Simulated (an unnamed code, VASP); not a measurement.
## BaO: VASP beside the unnamed code

The input INCAR:

```
PREC = Accurate
ENCUT = 520
EDIFF = 1E-7
ISMEAR = -1
SIGMA = 0.02
LREAL = False
LASPH = True
NELM = 100
ALGO = Normal
ISIF = 2
LWAVE = False
LCHARG = True
GGA = PE
LELF = True
LVHAR = True
NBANDS = 24
```

The input KPOINTS:

```
Automatic mesh
0
Gamma
  6 6 6
```

Contents of POSCAR:

```
BaO
1.0
    4.6495099951      0.0000000000      0.0000000000
   -2.3247549976      4.0265937709      0.0000000000
    0.0000000000      0.0000000000      5.5792976918
Ba O
2 2
Direct
    0.3333333333      0.6666666667      0.2500000000
    0.6666666667      0.3333333333      0.7500000000
    0.6666666667      0.3333333333      0.2500000000
    0.3333333333      0.6666666667      0.7500000000
```

Input for the unnamed code:

```yaml
crystal:
  lattice:
    - [4.6495099951, 0.0, 0.0]
    - [-2.3247549976, 4.0265937709, 0.0]
    - [0.0, 0.0, 5.5792976918]
  atoms:
    - { symbol: Ba, position: [0.3333333333, 0.6666666667, 0.25] }
    - { symbol: Ba, position: [0.6666666667, 0.3333333333, 0.75] }
    - { symbol: O, position: [0.6666666667, 0.3333333333, 0.25] }
    - { symbol: O, position: [0.3333333333, 0.6666666667, 0.75] }
kpoints:
  mp_grid: { grid: [6, 6, 6] }
  band_path:
    path:
      - [0.0, 0.0, 0.0]
      - [0.5, 0.0, 0.0]
      - [0.3333333333, 0.3333333333, 0.0]
      - [0.0, 0.0, 0.5]
      - [0.5, 0.0, 0.5]
      - [0.3333333333, 0.3333333333, 0.5]
    npoints: 1
hamiltonian:
  xc: pbe
scf:
  occupations: { method: fermi_dirac, width: 0.02 }
  n_extra_bands: 5
output:
  forces: true
  stress: true
  eigenvalues: true
  write_density: true
  write_potential: true
  elf: true
  volumetric_format: npy
```

Change from the starting cell: biaxial_xy strain +2.5%.

Alike in both runs: task single point; functional PBE; k mesh 6 × 6 × 6; occupations fermi-dirac, width 0.02 eV; no spin polarisation.

|  | VASP | unnamed code |
| --- | --- | --- |
| version | VASP 6.6.1 | unnamed code |
| potentials or method | VASP PAW PBE potentials, release 64 (Ba_sv, O) | plane waves, PAW |
| plane-wave cutoff (eV) | 520 | 420 |
| valence electrons in the cell | 32 | 32 |

The unnamed code gave:

- gap on the k mesh at the Fermi level (eV): 2.15
- pressure (GPa): -1.8
- largest component of the traceless stress (GPa): 0.87

**Question.** What did VASP give for the same quantities?

**Answer.** gap on the k mesh at the Fermi level (eV): 2.16; pressure (GPa): -0.6; largest component of the traceless stress (GPa): 1.01.

Caveats: spin-orbit coupling is left out, which moves the levels of the heavy elements. A k mesh can miss the band edges.

Run times:

- unnamed code: 3.2 s of wall time on 4 threads (processor not recorded), started by `dft run input.yaml --threads 4 --pin off --max-ram 3686MiB --backend cpu --events-out ev --progress --plain --runs-dir out`.

Each time is that of a single run on a host shared with other jobs, which can slow it. A time includes anything else that the run computed. The unnamed code was a development build. These times show the scale of the cost.
